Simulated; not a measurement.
# Band gap by rung: wurtzite alloy of ZnO and MgO (29 of 96 Zn sites exchanged), 192 atoms

Calculated with an electronic-structure code (PAW, plane waves). The quasirandom cell (share of MgO: 0.302) was relaxed with PBEsol at the single k point (½, ½, ½) (cell lengths and atoms (angles held); 27 s on NVIDIA GB300): a = 12.964 Å, b = 16.856 Å, c = 10.377 Å, α = 90.00°, β = 90.00°, γ = 90.00°. Gaps are single points on those atoms at Γ of the supercell, for fixed nuclei.

Measured:

- Zn0.70Mg0.30O: 3.9 eV, temperature not stated; band gap of film, x = 0.30 (Electrical barriers and their elimination by tuning (Zn,Mg)O composition in Cu(In,Ga)S2: Systematic approach to achieve over 14% power conversion efficiency, 2022)

Q: Estimate the gaps by PBE, r²SCAN, HSE06, their order, and how far each misses.

A: By rung:

```
level of theory  gap (eV)  less 3.90 eV measured   wall time, shared host
            PBE      1.47                  -2.43     12 s on NVIDIA GB300
         r²SCAN      1.94                  -1.96     18 s on NVIDIA GB300
          HSE06      3.20                  -0.70  4.2 min on NVIDIA GB300
```

HSE06: nearest, off by 0.70 eV.

Temperature, zero-point motion and excitons are missing from all rungs, the cell holds one arrangement of the atoms, and its composition can differ a little from the sample's, whose structure and strain the source doesn't always state; a miss isn't the functional's alone.
